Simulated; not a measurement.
**What DFT gives for La₂Cu₈AsP₅**

```xyz
16
Lattice="5.8536 0.0033 0.1162 0.0033 5.8191 0.0823 0.1477 0.1046 7.3961" Properties=species:S:1:pos:R:3 pbc="T T T"
La    1.3318    1.3864    0.1590
La    4.5032    4.3124    7.3739
Cu    2.8775    0.1695    5.0348
Cu    2.9660    2.7433    5.1628
Cu    0.2218    2.8269    4.9951
Cu    0.2034    0.2095    5.0960
Cu    5.7775    5.7391    2.5200
Cu    5.7992    3.0142    2.6139
Cu    3.1730    3.0453    2.5896
Cu    2.8049    5.7237    2.5112
P     4.5306    1.6811    6.3100
P     1.5336    4.4149    6.3406
As    1.6624    4.4658    1.1956
P     4.4185    1.3850    1.3062
P     1.4871    1.4096    3.6466
P     4.3733    4.5294    4.1936
```

Method: PBE, with U = 4.31 eV and J = 0.5 eV on Cu d (all-electron-ortho-atomic projectors), collinear spin; PAW, plane waves to 420 eV, 3×3×3 (shifted by 0, 0, 0.5 steps) mesh, fermi-dirac occupations (width 0.1 eV), atoms fixed.

The state carries no moments; the state need not be the lowest.

Question: Is the cell too large or too small?

Answer: The pressure is 5.8 GPa (compression positive), so with the atoms held at these fractions the cell would first expand; the forces are large, so a full relaxation may end otherwise. The principal stresses 3.5, 5.5, 8.3 GPa differ, so its shape would change too.

Question: Is there a gap?

Answer: It is a metal, with about 3.3 states/eV a cell as the mean within 0.25 eV of the Fermi level, mostly P p (44 %), La d (15 %) and Cu d (13 %).

Question: Describe some of the short contacts.

Answer: Cu–As at 2.15 Å: least valence density 0.67 e/Å³ and ELF 0.33 there. Both are smooth PAW fields, read partly inside the augmentation spheres.

Question: Where is the largest force?

Answer: The largest is on As13: 3.50 eV/Å, components (-2.33, -2.61, 0.07). It makes 141° with the line to a nearest neighbour, Cu10 at 2.15 Å, pointing away from it.

Origin: a cell with a point defect, so it need not be a known compound. Caveats: the k mesh is coarse if the cell is a metal; atoms or cell far from equilibrium.

Run time: the run behind this (16 atoms in its input) took 2 min on 2 threads of Arm Neoverse V2, with a peak memory of 1.3 GiB. Launch command: `dft run input.yaml --threads 2 --pin off --max-ram 5120MiB --backend cpu --events-out ev --progress --plain --runs-dir out`. The host was shared, so the time is rough. The program was a development build.
